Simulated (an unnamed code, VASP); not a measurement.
# SnS: VASP beside the unnamed code

File POSCAR:

```
SnS
1.0
    0.0000000000      3.2401255594      3.2401255594
    3.2401255594      0.0000000000      3.2401255594
    3.2401255594      3.2401255594      0.0000000000
Sn S
1 1
Direct
    0.0000000000      0.0000000000      0.0000000000
    0.2500000000      0.2500000000      0.2500000000
```

File INCAR.step1:

```
ALGO = Normal ; EDIFF = 1E-4
ENCUT = 520 ; GGA = PE
ISMEAR = 0 ; LASPH = T
LCHARG = F ; LREAL = F
LWAVE = T ; NBANDS = 17
NELM = 60 ; PREC = Accurate
SIGMA = 0.01
```

File INCAR.step2:

```
ALGO = Normal ; EDIFF = 1E-7
ENCUT = 520 ; ISIF = 2
ISMEAR = 0 ; ISTART = 1
LASPH = T ; LCHARG = T
LELF = T ; LMIXTAU = T
LREAL = F ; LVHAR = T
LWAVE = F ; METAGGA = R2SCAN
NBANDS = 17 ; NELM = 60
PREC = Accurate ; SIGMA = 0.01
```

File KPOINTS:

```
k-points
0
Gamma
  6 6 6
```

Input for the unnamed code:

```yaml
crystal:
  lattice:
    - [0.0, 3.2401255594, 3.2401255594]
    - [3.2401255594, 0.0, 3.2401255594]
    - [3.2401255594, 3.2401255594, 0.0]
  atoms:
    - { symbol: Sn, position: [0.0, 0.0, 0.0] }
    - { symbol: S, position: [0.25, 0.25, 0.25] }
kpoints:
  mp_grid: { grid: [6, 6, 6] }
hamiltonian:
  xc: r2scan
scf:
  occupations: { method: fixed }
  n_extra_bands: 4
output:
  forces: true
  stress: true
  eigenvalues: true
```

The cell was built by a generator and needn't be a form met in nature.

Alike in both runs: task single point; functional r2SCAN; k mesh 6 × 6 × 6; no spin polarisation.

```csv
,VASP,unnamed code
version,VASP 6.6.1,unnamed code
potentials or method,"VASP PAW PBE potentials, release 64 (Sn_d, S)","plane waves, PAW"
plane-wave cutoff (eV),520,500
occupations,"gaussian, width 0.01 eV",fixed
valence electrons in the cell,20,20
```

```csv
,VASP,unnamed code,unnamed code less VASP
gap on the k mesh at the Fermi level (eV),0.30,0.30,-0.001
pressure (GPa),0.0,0.0,+0.02
```

Caveats: the PAW data sets were made with another functional, which shifts forces and pressure a little (VASP); spin-orbit coupling is left out, which moves the levels of the heavy elements. A k mesh can miss the band edges.

Time and hardware:

|  | VASP | unnamed code |
| --- | --- | --- |
| wall time | not given | 3.2 s |
| run on | 1 core | 4 threads |
| processor | Intel Xeon Platinum 8488C (Sapphire Rapids) | Arm Neoverse N1 |
| launch command | `mpirun -np 1 vasp_std > vasp.out` | `dft run input.yaml --threads 4 --pin off --max-ram 3686MiB --backend cpu --events-out ev --progress --plain --runs-dir out` |

Each run was timed once on a host shared with other jobs, which can slow it. A time includes anything else that the run computed. The unnamed code was a development build.
